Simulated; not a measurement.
# CdGeAs2: how the settings move a single-point run

Aim: see which settings change the result for CdGeAs2, by how much, and at what cost. The cell is built on a prototype (ordering on zincblende) and needn't be the phase found in nature.

Program: an electronic-structure code. Level of theory: reference: DFT, r2SCAN, plane waves, PAW. These are calculated values, not measurements.

### 1 Starting point

It takes space group R3m (No. 160, trigonal). The conventional cell has a = 4.186 Å, b = 4.186 Å, c = 20.552 Å, α = 90.00°, β = 90.00°, γ = 120.00°. Cd (site symmetry 3m) has 4 As at 2.56 to 2.69 Å in its first shell of neighbours. Ge (site symmetry 3m) has 4 As at 2.37 to 2.60 Å in its first shell of neighbours. As (site symmetry 3m) is surrounded by 1 Ge at 2.37 Å and 3 Cd at 2.56 Å. As (site symmetry 3m) is surrounded by 3 Ge at 2.60 Å and 1 Cd at 2.69 Å.

As a file:

```xyz
4
Lattice="2.0932 1.2085 6.8507 -2.0932 1.2085 6.8507 0.0000 -2.4170 6.8507" Properties=species:S:1:pos:R:3 pbc="T T T"
Cd    2.0932    1.2085    6.9420
Ge    0.0000    0.0000   10.1486
As    0.0000    0.0000    7.7770
As    0.0000    0.0000   17.9491
```

### 2 Baseline

The input, input.yaml:

```yaml
crystal:
  lattice:
    - [2.0931546039, 1.208483374, 6.8506798511]
    - [-2.0931546039, 1.208483374, 6.8506798511]
    - [0.0, -2.416966748, 6.8506798511]
  atoms:
    - { symbol: Cd, position: [1.0044413999, 0.0044413999, 0.0044413999] }
    - { symbol: Ge, position: [0.4938003046, 0.4938003046, 0.4938003046] }
    - { symbol: As, position: [0.3784075677, 0.3784075677, 0.3784075677] }
    - { symbol: As, position: [0.8733507278, 0.8733507278, 0.8733507278] }
kpoints:
  mp_grid: { grid: [6, 6, 6] }
hamiltonian:
  xc: r2scan
scf:
  occupations: { method: fermi_dirac, width: 0.02 }
  n_extra_bands: 5
output:
  forces: true
  stress: true
  eigenvalues: true
```

The run is started by

```bash
> dft run input.yaml --threads 4 --pin off --max-ram 3686MiB --backend cpu --events-out ev --progress --plain --runs-dir out
```

### 3 Changing settings: ecutwfc 200

input.yaml: that of step 2 with these lines changed.

```diff
@@ -21 +21,3 @@
   eigenvalues: true
+basis:
+  ecutwfc: 200
```

### 4 Variant: xc pbesol

input.yaml: that of step 2 with these lines changed.

```diff
@@ -13,3 +13,3 @@
 hamiltonian:
-  xc: r2scan
+  xc: pbesol
 scf:
```

### 5 Changed: occupations.method methfessel_paxton, occupations.width 0.001

input.yaml: that of step 2 with these lines changed.

```diff
@@ -15,3 +15,3 @@
 scf:
-  occupations: { method: fermi_dirac, width: 0.02 }
+  occupations: { method: methfessel_paxton, width: 0.001 }
   n_extra_bands: 5
```

### 6 Variant: mp_grid.grid [2, 2, 2]

input.yaml: that of step 2 with these lines changed.

```diff
@@ -11,3 +11,3 @@
 kpoints:
-  mp_grid: { grid: [6, 6, 6] }
+  mp_grid: { grid: [2, 2, 2] }
 hamiltonian:
```

### 7 Changed: n_extra_bands 1

input.yaml: that of step 2 with these lines changed.

```diff
@@ -16,3 +16,3 @@
   occupations: { method: fermi_dirac, width: 0.02 }
-  n_extra_bands: 5
+  n_extra_bands: 1
 output:
```

### 8 Variant: mp_grid.shift [0.5, 0.5, 0.5]

input.yaml: that of step 2 with these lines changed.

```diff
@@ -11,3 +11,3 @@
 kpoints:
-  mp_grid: { grid: [6, 6, 6] }
+  mp_grid: { grid: [6, 6, 6], shift: [0.5, 0.5, 0.5] }
 hamiltonian:
```

Before running it: what results should come out? Wanted: for each run, ending; energy change; pressure; gap; force.

The runs gave:

```csv
run,ending,energy change,pressure (GPa),gap (eV),force (eV/Å),cycles,time
reference,converged,0,0.0,0.00,0.00,8,15 s
1: ecutwfc 200,converged,+8.01 eV/atom,0.0,0.00,0.21,9,4.9 s
2: xc pbesol,converged,not comparable,-0.8,0.00,0.23,7,4.9 s
"3: occupations.method methfessel_paxton, occupations.width 0.001",converged,0.0 meV/atom (σ→0),0.0,0.00,0.02,18,24 s
"4: mp_grid.grid [2, 2, 2]",converged,+358.3 meV/atom,3.4,0.00,1.13,10,4 s
5: n_extra_bands 1,converged,0.0 meV/atom,0.0,0.00,0.00,7,14 s
"6: mp_grid.shift [0.5, 0.5, 0.5]",converged,+1.2 meV/atom,-0.1,0.00,0.05,7,12 s
```

Residual by cycle in the longest SCF loop of each run; runs are numbered as in the table. The quantity is the density residual dr2, in eV.

```csv
cycle,reference,run 1,run 2,run 3,run 4,run 5,run 6
1,0.0679,2.96,0.022,0.0618,1.92,0.0683,0.0808
3,0.00217,0.195,8.6e-4,0.0306,0.0587,0.00212,0.00142
4,3.6e-4,0.0235,4.9e-5,0.0259,0.00605,3.6e-4,1.3e-4
6,9.4e-7,1.3e-4,5.1e-7,0.00108,1.9e-4,9.0e-7,3.8e-7
7,1.0e-7,1.1e-5,9.5e-8,8.8e-4,1.4e-5,9.9e-8,2.8e-8
9,-,1.9e-9,-,2.5e-4,1.6e-7,-,-
10,-,-,-,3.9e-5,1.9e-8,-,-
12,-,-,-,7.8e-6,-,-,-
13,-,-,-,4.3e-6,-,-,-
15,-,-,-,2.5e-6,-,-,-
16,-,-,-,1.3e-6,-,-,-
18,-,-,-,8.7e-9,-,-,-
```

**Reading.** Semilocal functionals close small gaps, so the missing gap need not be the real solid's. Run 1 ran under the cutoff that the potentials recommend, as the log warns, so basis error is mixed into its values, and swamps them where the cutoff is far short. Of the variants the dearest is «occupations.method methfessel_paxton, occupations.width 0.001» (24 s), the cheapest «mp_grid.grid [2, 2, 2]» (4 s), on a shared host.

Timing: 7 timed runs behind this (inputs of 4 atoms) took 4 to 24 s of wall time each (median 12 s), on 4 threads of Arm Neoverse N1. For example: r2SCAN single point, 15 s. The machines were shared with other jobs. The program was a development build.
